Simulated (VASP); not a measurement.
Input of a VASP 6.6.1 run:

The input POSCAR:

```
BaO
1.0
    4.6495099951      0.0000000000      0.0000000000
   -2.3247549976      4.0265937709      0.0000000000
    0.0000000000      0.0000000000      5.5792976918
Ba O
2 2
Direct
    0.3333333333      0.6666666667      0.2500000000
    0.6666666667      0.3333333333      0.7500000000
    0.6666666667      0.3333333333      0.2500000000
    0.3333333333      0.6666666667      0.7500000000
```

Contents of INCAR.step1:

```
SYSTEM = BaO
PREC     = Accurate       ! precision mode
ENCUT    = 520            ! plane-wave cutoff, eV
ISMEAR   = 0              ! smearing method
SIGMA    = 0.01           ! smearing width, eV
LREAL    = .FALSE.        ! projectors in reciprocal space
LASPH    = .TRUE.         ! aspherical terms in the spheres
NELM     = 100            ! most SCF steps
NBANDS   = 24             ! bands
GGA      = PE             ! functional
ALGO     = Normal         ! electronic algorithm
EDIFF    = 1E-4           ! SCF threshold, eV
LWAVE    = .TRUE.         ! write WAVECAR
LCHARG   = .FALSE.        ! write CHGCAR
```

INCAR.step2

```
SYSTEM = BaO
PREC     = Accurate       ! precision mode
ENCUT    = 520            ! plane-wave cutoff, eV
EDIFF    = 1E-6           ! SCF threshold, eV
ISMEAR   = 0              ! smearing method
SIGMA    = 0.01           ! smearing width, eV
LREAL    = .FALSE.        ! projectors in reciprocal space
LASPH    = .TRUE.         ! aspherical terms in the spheres
NELM     = 100            ! most SCF steps
ALGO     = Normal         ! electronic algorithm
ISIF     = 2              ! what is computed and relaxed
LWAVE    = .FALSE.        ! write WAVECAR
LCHARG   = .FALSE.        ! write CHGCAR
METAGGA  = R2SCAN         ! meta-GGA
LMIXTAU  = .TRUE.       
NBANDS   = 24             ! bands
ISTART   = 1
```

The input KPOINTS:

```
Automatic mesh
0
G
  6 6 6
  0 0 0
```

Potentials or basis: VASP PAW PBE potentials, release 64 (Ba_sv, O).

Launch:

```sh
$ cat potpaw_PBE.64/Ba_sv/POTCAR potpaw_PBE.64/O/POTCAR > POTCAR
$ cp INCAR.step1 INCAR
$ mpirun -np 1 vasp_std > vasp.out
$ cp INCAR.step2 INCAR
$ mpirun -np 1 vasp_std > vasp.out
```

Q: Predict the band gap on the k mesh.

A: 2.40 eV, direct.

Q: Estimate the pressure.

A: -1.4 GPa.

Stress tensor (GPa, compression positive):
```
-1.82  0.00  0.00
 0.00 -1.82  0.00
 0.00  0.00 -0.54
```

Caveat: the PAW data sets were made with another functional, which shifts forces and pressure a little; spin-orbit coupling is left out, which moves the levels of the heavy elements. A k mesh can miss the band edges.

Run time: the r2SCAN single point behind this (4 atoms in its input) took 2 min on one MPI rank of Intel Xeon 6975P-C (Granite Rapids). The host was shared with other jobs, which can slow a run.
